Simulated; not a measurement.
A free-standing Janus 1T monolayer of AsSI at its r2SCAN geometry, run in a plane-wave code at 3 levels of theory. No spin polarisation. The prototype was imposed, so other structures may be more stable.

The r2SCAN input:
```yaml
crystal:
  lattice:
    - [3.8202781911, 0.0, 0.0]
    - [-1.9101390955, 3.3084579631, 0.0]
    - [0.0, 0.0, 29.6538450232]
  atoms:
    - { symbol: As, position: [0.0, 0.0, 0.3122556372] }
    - { symbol: S, position: [0.3333333333, 0.6666666667, 0.353491579] }
    - { symbol: I, position: [0.6666666667, 0.3333333333, 0.244758655] }
  periodic: [true, true, false]
kpoints:
  mp_grid: { grid: [12, 12, 1] }
  band_path:
    path:
      - [0.0, 0.0, 0.0]
      - [0.5, 0.0, 0.0]
      - [0.3333333333, 0.3333333333, 0.0]
      - [0.119792, 0.119792, 0.0]
      - [0.15, 0.0, 0.0]
    npoints: 1
hamiltonian:
  xc: r2scan
scf:
  occupations: { method: fixed }
  n_extra_bands: 4
output:
  forces: true
  stress: true
  eigenvalues: true
  write_density: true
  write_potential: true
  elf: true
  volumetric_format: npy
```

Main results, then, where recorded, the levels near the gap in eV from the Fermi energy (columns number the bands from 0), one row a point of the path (Γ, M, K, K–Γ (0.64), Γ–M (0.30)):
```
Crystal: 3 atoms, lattice volume = 374.802 Å³
Symmetry: 6 space group operations
Space group: P3m1 (ITA 156)
```
```
Basis set: ecut = 500 eV, 9391 PW (Γ)
Bands: 23, of which v1, the nominal top of the filled ones, is band 19 counted from 1 (18 counted from 0)
k-points: 19 of 144 (time reversal used)
Free energy (F): -13298.577788 eV
Fermi energy:    -6.125424 eV
--- Forces (eV/Å), atoms counted from 1 ---
  atom   1  As      0.00000      0.00000    -0.00086
  atom   2  S       0.00000      0.00000      0.00213
  atom   3  I       0.00000      0.00000    -0.00118
--- 2D stress c σ (N/m, compression-positive) ---
       -0.012694       0.000000       0.000000
        0.000000      -0.012694       0.000000
        0.000000       0.000000       0.000000
  P = ½ c Tr σ = -0.0127 N/m
```
```tsv
band_14	band_15	band_16	band_17	band_18	band_19	band_20	band_21
-2.252	-2.220	-0.804	-0.248	-0.248	1.888	2.291	2.291
-3.659	-3.232	-1.833	-1.114	-0.874	2.285	3.683	4.085
-4.222	-3.947	-1.716	-1.581	-0.542	3.567	3.857	3.882
-3.281	-1.937	-1.623	-0.695	0.054	2.164	2.934	3.273
-2.652	-1.960	-1.416	-0.325	-0.026	1.914	2.672	2.993
```

With r2SCAN the valence top lies at K–Γ (0.64 of the way from K) and the conduction bottom at Γ, 1.83 eV higher; the smallest vertical gap, at Γ–M (0.30 of the way from Γ), is 1.94 eV.

Q: In the first input these blocks are replaced (the band path and keys that only write files left aside):
```yaml
kpoints:
  mp_grid: { grid: [6, 6, 1] }
hamiltonian:
  xc: pbe0
```
What comes out?

A:
```
Basis set: ecut = 420 eV, 7323 PW (Γ)
Bands: 23, of which v1, the nominal top of the filled ones, is band 19 counted from 1 (18 counted from 0)
k-points: 7 of 36 (time reversal used)
hybrid outer 1: dexx = +1.512e-2 eV, tail = 7.01e-5 eV
hybrid outer 2: dexx = +1.818e-6 eV, tail = 6.68e-8 eV, Δε = 4.48e-3 eV, ΔF = 1.69e-2 eV/Å
hybrid outer 3: dexx = +7.874e-10 eV, tail = 1.03e-9 eV, Δε = 4.96e-5 eV, ΔF = 5.38e-4 eV/Å
Free energy (F): -13276.610912 eV
Fermi energy:    -6.733252 eV
--- Forces (eV/Å), atoms counted from 1 ---
  atom   1  As      0.00000      0.00000      0.00536
  atom   2  S       0.00000      0.00000    -0.15229
  atom   3  I       0.00000      0.00000      0.14698
--- 2D stress c σ (N/m, compression-positive) ---
       -0.657159       0.000000       0.000000
        0.000000      -0.657159       0.000000
        0.000000       0.000000       0.000000
  P = ½ c Tr σ = -0.6572 N/m
```
```tsv
band_14	band_15	band_16	band_17	band_18	band_19	band_20	band_21
-2.408	-2.356	-0.916	-0.233	-0.233	2.904	3.420	3.420
-3.940	-3.518	-1.996	-1.249	-0.934	3.382	4.933	5.275
-4.574	-4.356	-1.920	-1.649	-0.590	4.749	5.076	5.140
-3.541	-2.137	-1.727	-0.717	0.062	3.225	4.096	4.471
-2.844	-2.125	-1.530	-0.324	-0.023	2.961	3.839	4.148
```
The PBE0 gap is indirect, 2.84 eV (K–Γ (0.64 of the way from K) to Γ), below the direct gap of 2.98 eV at Γ–M (0.30 of the way from Γ). With the atoms held, the mean in-plane stress is -0.7 N/m (compression positive). The stress of a hybrid is loosely converged here.

Q: In the first input these blocks are replaced (the band path and keys that only write files left aside):
```yaml
kpoints:
  mp_grid: { grid: [6, 6, 1] }
hamiltonian:
  xc: hf
```
What comes out?

A:
```
Basis set: ecut = 420 eV, 7323 PW (Γ)
Bands: 23, of which v1, the nominal top of the filled ones, is band 19 counted from 1 (18 counted from 0)
k-points: 7 of 36 (time reversal used)
hybrid outer 1: dexx = +8.592e-1 eV, tail = 1.30e-2 eV
hybrid outer 2: dexx = +8.123e-4 eV, tail = 1.74e-4 eV, Δε = 4.54e-2 eV, ΔF = 1.06e-1 eV/Å
hybrid outer 3: dexx = +6.457e-6 eV, tail = 5.88e-7 eV, Δε = 3.22e-3 eV, ΔF = 2.26e-2 eV/Å
hybrid outer 4: dexx = +4.476e-8 eV, tail = 7.96e-9 eV, Δε = 3.34e-4 eV, ΔF = 3.67e-3 eV/Å
hybrid outer 5: dexx = +3.996e-10 eV, tail = 1.54e-10 eV, Δε = 1.46e-5 eV, ΔF = 3.09e-4 eV/Å
Free energy (F): -13154.001343 eV
Fermi energy:    -8.336472 eV
--- Forces (eV/Å), atoms counted from 1 ---
  atom   1  As      0.00000      0.00000      0.31844
  atom   2  S       0.00000      0.00000      0.02759
  atom   3  I       0.00000      0.00000    -0.34621
--- 2D stress c σ (N/m, compression-positive) ---
        2.060593       0.000000       0.000000
        0.000000       2.060593       0.000000
        0.000000       0.000000       0.000000
  P = ½ c Tr σ = 2.0606 N/m
```
```tsv
band_14	band_15	band_16	band_17	band_18	band_19	band_20	band_21
-3.471	-3.146	-1.171	-0.478	-0.478	7.139	7.610	7.610
-5.346	-4.714	-2.682	-1.775	-1.427	7.665	9.544	9.826
-6.005	-5.861	-2.889	-2.199	-0.746	9.264	9.690	9.897
-4.773	-3.095	-2.391	-1.076	0.081	7.376	8.466	8.953
-3.979	-3.034	-2.089	-0.634	-0.018	7.087	8.149	8.539
```
With Hartree-Fock the valence top lies at K–Γ (0.64 of the way from K) and the conduction bottom at Γ–M (0.30 of the way from Γ), 7.01 eV higher; the smallest vertical gap, at Γ–M (0.30 of the way from Γ), is 7.10 eV. With the atoms held, the mean in-plane stress is +2.1 N/m (compression positive). (The program warns that its thresholds are loose for a hybrid's stress.)

The hybrids run on coarser meshes, which limits their stresses and small splittings of levels.

Totals of different functionals can't be compared.

Spin-orbit coupling is left out, which matters wherever the heavy atoms make up the band edges.

For some runs the program warns that the potential is rough where the density is thin, which bears on empty states near the vacuum.

Timing: 6 timed runs behind this (inputs of 3 atoms) needed 7.5 s to 2.5 min of wall time each (median 29 s), on 4 threads of Intel Xeon Platinum 8488C (Sapphire Rapids). Among them: PBE band structure, 7.5 s; r2SCAN single point, 11 s; PBE relaxation, 25 s; r2SCAN relaxation, 33 s; PBE0 single point, 2.5 min. Launch command: `dft run input.yaml --threads 4 --pin off --max-ram 5529MiB --backend cpu --events-out ev --progress --plain --runs-dir out`. This isn't a like-for-like benchmark. The hosts were shared, so the times are rough. The program was a development build.
